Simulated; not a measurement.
A plane-wave DFT run (scalar-relativistic PAW potentials unless the input names others): input and command.

```yaml
crystal:
  lattice:
    - [4.0326792581, 0.0, 0.0]
    - [0.0, 4.0326792581, 0.0]
    - [0.0, 0.0, 6.5558602521]
  atoms:
    - { symbol: Hg, position: [0.5, 0.5, 0.5] }
    - { symbol: Pd, position: [0.0, 0.0, 0.0] }
    - { symbol: F, position: [0.5, 0.0, 0.0] }
    - { symbol: F, position: [0.0, 0.5, 0.0] }
    - { symbol: F, position: [0.0, 0.0, 0.2964763049] }
    - { symbol: F, position: [0.0, 0.0, 0.7035236951] }
kpoints:
  mp_grid: { grid: [3, 3, 2] }
hamiltonian:
  xc: r2scan
scf:
  occupations: { method: gaussian, width: 0.1 }
output:
  forces: true
  eigenvalues: true
  stress: true
```

```bash
dft run input.yaml --threads 1 --pin off --max-ram 2560MiB --backend cpu --events-out ev --progress --plain --runs-dir out
```

Abridged log:
```
Basis set: ecut = 500 eV, 2711 PW (Γ), exchange–correlation on 120×120×192 points (64 copies of the dense FFT grid, shifted against one another)
Bands: 40, of which v1, the nominal top of the filled ones, is band 33 counted from 1 (32 counted from 0)
Symmetry: 16 space group operations
k-points: 6 of 18
SCF iter   1: F=—  HF=-24048.277872 eV  |F-HF|=—  |Δ(HF+E_count)|=         —  Δρ=1.38e-2  dr2=3.48e-1  dr2_τ=2.29e-1  ethr=1.77e-3  ⟨swp⟩=6.0  Hψ=989  notcnv=0  defer=1
SCF iter   2: F=—  HF=-24048.307862 eV  |F-HF|=—  |Δ(HF+E_count)|=   3.00e-2  Δρ=1.49e-2  dr2=2.44e-1  dr2_τ=2.00e-2  ethr=5.27e-4  ⟨swp⟩=2.8  Hψ=464  notcnv=0  defer=8
SCF iter   3: F=—  HF=-24048.296597 eV  |F-HF|=—  |Δ(HF+E_count)|=   1.13e-2  Δρ=5.94e-3  dr2=7.89e-2  dr2_τ=2.76e-3  ethr=3.70e-4  ⟨swp⟩=2.0  Hψ=250  notcnv=0  defer=8
SCF iter   4: F=—  HF=-24048.287897 eV  |F-HF|=—  |Δ(HF+E_count)|=   8.70e-3  Δρ=4.11e-3  dr2=1.93e-2  dr2_τ=1.93e-3  ethr=1.20e-4  ⟨swp⟩=1.2  Hψ=242  notcnv=0  defer=2
automatic band count: iteration 4 solves 39 bands in place of 40: the levels show a gap, and the empty bands left out lie too high to hold charge; the band table lists the bands solved (type scf.n_extra_bands for more)
SCF iter   5: F=—  HF=-24048.286677 eV  |F-HF|=—  |Δ(HF+E_count)|=   1.22e-3  Δρ=2.78e-3  dr2=7.48e-3  dr2_τ=2.40e-4  ethr=2.92e-5  ⟨swp⟩=4.7  Hψ=501  notcnv=0  defer=4
automatic band count: iteration 5 solves 40 bands in place of 39: the levels no longer show a gap clear of their residuals, so the SCF keeps every band
SCF iter   6: F=—  HF=-24048.285664 eV  |F-HF|=—  |Δ(HF+E_count)|=   1.01e-3  Δρ=1.15e-3  dr2=1.74e-3  dr2_τ=5.08e-5  ethr=1.13e-5  ⟨swp⟩=1.2  Hψ=289  notcnv=0  defer=4
SCF iter   7: F=—  HF=-24048.285567 eV  |F-HF|=—  |Δ(HF+E_count)|=   9.61e-5  Δρ=2.37e-4  dr2=1.06e-4  dr2_τ=2.06e-6  ethr=2.63e-6  ⟨swp⟩=1.0  Hψ=232  notcnv=0  defer=4
SCF iter   8: F=—  HF=-24048.285562 eV  |F-HF|=—  |Δ(HF+E_count)|=   5.54e-6  Δρ=3.25e-5  dr2=1.39e-6  dr2_τ=1.80e-7  ethr=1.61e-7  ⟨swp⟩=1.0  Hψ=232  notcnv=0  defer=4
SCF iter   9: F=—  HF=-24048.285547 eV  |F-HF|=—  |Δ(HF+E_count)|=   1.52e-5  Δρ=8.06e-6  dr2=9.40e-8  dr2_τ=9.61e-9  ethr=1.52e-10  ⟨swp⟩=8.2  Hψ=1143  notcnv=0
SCF iter  10: F=-24048.285547 eV  HF=-24048.285547 eV  |F-HF|=2.94e-8  |Δ(HF+E_count)|=   2.60e-9  Δρ=4.73e-6  dr2=3.30e-8  dr2_τ=1.81e-9  ethr=1.42e-10  ⟨swp⟩=2.3  Hψ=817  notcnv=0
SCF 1 converged in 10 iterations: F = -24048.285547 eV  dr2 = 3.30e-8
SCF converged after 10 iterations
Free energy (F): -24048.285547 eV
Harris-Foulkes:  -24048.285547 eV  (|F-HF|=2.94e-8)
Internal energy: -24048.254783 eV  (E = F + TS)
E sigma→0 (E₀):  -24048.270165 eV
Entropy (-TS):   -0.030764 eV (-5.127 meV/atom)
Fermi energy:    4.044774 eV
--- Forces (eV/Å), atoms counted from 1 ---
  atom   1  Hg     0.00000000     0.00000000     0.00000000
  atom   2  Pd     0.00000000     0.00000000     0.00000000
  atom   3  F      0.00000000     0.00000000     0.00000000
  atom   4  F      0.00000000     0.00000000     0.00000000
  atom   5  F      0.00000000     0.00000000    -0.20275382
  atom   6  F      0.00000000     0.00000000     0.20275382
--- Stress (GPa, compression-positive) ---
       -3.161912       0.000000       0.000000
        0.000000      -3.161912       0.000000
        0.000000       0.000000      -3.783901
  P = ⅓ Tr σ = -3.3692 GPa (-33.692 kbar)
```

Apart from outputs, empty bands and the relaxation, which only the reference makes, the input differs from a reference run on usual settings in hamiltonian.xc: "pbe" → "r2scan"; kpoints.mp_grid.grid: [10, 10, 6] → [3, 3, 2]; basis.ecutwfc: 420 → not typed. The reference, at the same geometry, ended its own course with pressure 0.01 GPa, largest force 0.000 eV/Å, no gap on the mesh. This run converged in 10 SCF iterations with a total energy on another zero, pressure -3.37 GPa, largest force 0.203 eV/Å, no gap on the mesh. Its k mesh is looser than usual. The Hamiltonian differs as well, so the change in the result can't be put down to that alone.

It took 6.9 s on 1 thread of Arm Neoverse V2, with other jobs on the host, peak memory 0.51 GiB.